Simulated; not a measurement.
## Ga2AsN: zone-centre modes under pressure

Ga2AsN, R3m, a = 3.572 Å, c = 18.071 Å. The structure is a made-up candidate, not known to be the stable one. The program: PBEsol, PAW, 420 eV, Γ-centred 12×12×12 mesh on 4 atoms, Fermi-Dirac smearing 0.15 eV; no spin polarisation. Cell and atoms are relaxed at each pressure with the symmetry kept; optical modes at Γ by linear response, in cm⁻¹, matched by rank (the highest 3 distinct ones).

| P (GPa) | V (Å³/atom) | ω1 | ω2 | ω3 |
| --- | --- | --- | --- | --- |
| 0 | 16.643 | 274.0 | 339.7 | 553.3 |
| 8 | 15.481 | 299.1 | 400.8 | 587.6 |
| 25 | 13.851 | ? | ? | ? |

Task: Get each mode's Grüneisen parameter γ = −d ln ω/d ln V from the other rows and predict the missing frequencies.

Result: ln(V/V0) = 0.0000, -0.0724, -0.1836; a line through ln(ω/ω0) of the 2 known rows gives ω1: γ = 1.211, predicted 342.2, computed 337.4; ω2: γ = 2.285, predicted 516.8, computed 517.6; ω3: γ = 0.831, predicted 644.5, computed 640.1. The worst miss is 1.4 %: γ isn't constant over this range. In a metal these frequencies hang on the mesh and smearing.

Cost: 3 runs of about 41 core-minutes in all, on Intel Xeon 6975P-C (Granite Rapids) (shared hosts).